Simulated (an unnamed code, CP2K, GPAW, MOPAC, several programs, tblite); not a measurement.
Many methods on one cell: PbHfO3 (cubic perovskite)

PbHfO3 (cubic perovskite), relaxed with r2SCAN in the unnamed code, was computed with several methods. It is cubic, Pm-3m (No. 221); conventional cell a = 4.132 Å, 14.11 Å³ an atom. Pb has 12 O at 2.92 Å; Hf has 6 O at 2.07 Å; O has 2 Hf at 2.07 Å and 4 Pb at 2.92 Å. Values at 0 K without nuclear motion; spin polarisation is off, and the phase may be a hypothetical one.

```xyz
5
Lattice="4.1320 0.0000 0.0000 0.0000 4.1320 0.0000 0.0000 0.0000 4.1320" Properties=species:S:1:pos:R:3 pbc="T T T"
Pb    0.0000    0.0000    0.0000
Hf    2.0660    2.0660    2.0660
O     2.0660    2.0660    0.0000
O     2.0660    0.0000    2.0660
O     0.0000    2.0660    2.0660
```

Gaps and times are for a single point on this cell; volume and bulk modulus come from each method's own relaxation or energy curve at fixed shape. Times are rough, from shared hosts (Arm Neoverse V2), and each method has its own mesh and cell size. PM6 (MOPAC): levels, charges or heat of formation failed a check of plausibility, so no values are given. PM6 (MOPAC), PM7 (MOPAC), GFN1-xTB (tblite), GFN2-xTB (tblite) treat a cluster of cells at its zone centre, which samples few k points: where these miss a band edge, the gap comes out too large for that reason alone. Gaps from k meshes are read at a limited set of points (mesh, symmetry points, PBE's band edges), so each method's own least gap may be somewhat smaller. xTB and the PM methods were fitted mostly to molecules, and can miss a solid's gap by electronvolts. Minimal bases can be far off for gaps. GLLB-SC's gap includes the derivative discontinuity. d marks a direct gap, i an indirect one (no mark: not told apart), a dash a value that wasn't computed or didn't pass its checks.

```
                              method              kind  gap (eV)  own volume (Å³/atom)  bulk modulus (GPa)  atoms computed  processor time
light PBE (260 eV and a coarse mesh)  light plane-wave    2.31 d                     –                   –               5             1 s
                   GFN1-xTB (tblite)     tight binding      1.93                 13.45                 103              40               –
                         PM7 (MOPAC)    semi-empirical      9.15                     –                   –              40               –
                   GFN2-xTB (tblite)     tight binding      1.34                     –                   –              40               –
                                 PBE         semilocal    2.47 d                 14.46                 161               5           3.5 s
                         PM6 (MOPAC)    semi-empirical         –                     –                   –              40               –
                              r2SCAN         semilocal    2.91 d                 14.11                 179               5           7.9 s
                      PBE/SZV (CP2K)       small basis    1.45 i                 14.31                 173               5               –
                      GLLB-SC (GPAW)   model potential      4.54                     –                   –               5               –
                     PBE/DZVP (CP2K)       small basis    2.34 i                 14.14                 168               5               –
```

Against r2SCAN (2.91 eV) and with closed or daggered gaps left aside, the nearest gap at the points sampled is that of PBE (-0.44 eV) and the farthest that of PM7 (MOPAC) (+6.24 eV). r2SCAN is only a yardstick of convenience: semilocal gaps usually lie below measured ones, which GLLB-SC and hybrids aim to mend.

Volumes against r2SCAN's: GFN1-xTB (tblite) -4.7 %, PBE +2.5 %, PBE/SZV (CP2K) +1.4 %, PBE/DZVP (CP2K) +0.2 %.

Spin-orbit coupling is left out; in compounds of Pb, Bi, Tl or Hg it can lower a gap by up to about 1 eV, split its edges or invert the bands.
